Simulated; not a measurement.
Method: DFT PBE, scalar-relativistic, plane waves, PAW. All cells share a 420 eV cutoff and Γ-centred k meshes spaced at most about 0.3 Å⁻¹ (about 0.25 or finer for metals, 2π included). No spin polarisation.

These are static total energies at zero pressure.

Two forms of Cd3Te were relaxed alike.

A. Space group Pm-3n (No. 223), cubic, a = 5.999 Å. Cd has 2 Cd at 3.00 Å, 4 Te at 3.35 Å and 8 Cd at 3.67 Å; Te has 12 Cd at 3.35 Å.

B. Space group Im-3m (No. 229), cubic, a = 6.148 Å. Cd has 2 Te at 3.07 Å and 4 Cd at 3.07 Å; around Te lie 6 Cd at 3.07 Å.

Question: Which would you expect to be lower, and how large is the difference?

Answer: B is lower, by 57 meV/atom. A has the A15 type, space group Pm-3n (No. 223), 27.0 Å³/atom and no gap on its mesh; B has space group Im-3m (No. 229), 29.0 Å³/atom and no gap. Counting Cd atoms around Te (those within 1.25 times the shortest such distance or 1.15 times the sum of covalent radii, 1.27 where that leaves under three; the shortest distance is added where it exceeds 1.18 times the sum of covalent radii), A has Te 12 from 3.4 Å and B has Te 6. The lower one is the more open, so pressure narrows the difference. Even the lower one lies +0.05 eV/atom against the reference forms of the elements (uncorrected), so neither is stable at this level. Both come from invented guesses. The lowest form computed isn't among them: it has space group R-3c (No. 167), 27.8 Å³/atom and lies 79 meV/atom below the best shown.

These runs have no spin–orbit coupling, which can matter for Te. Cells relaxed within their symmetry can be saddle points. Some candidate types were left out of the draw beforehand, so a known form may be missing.
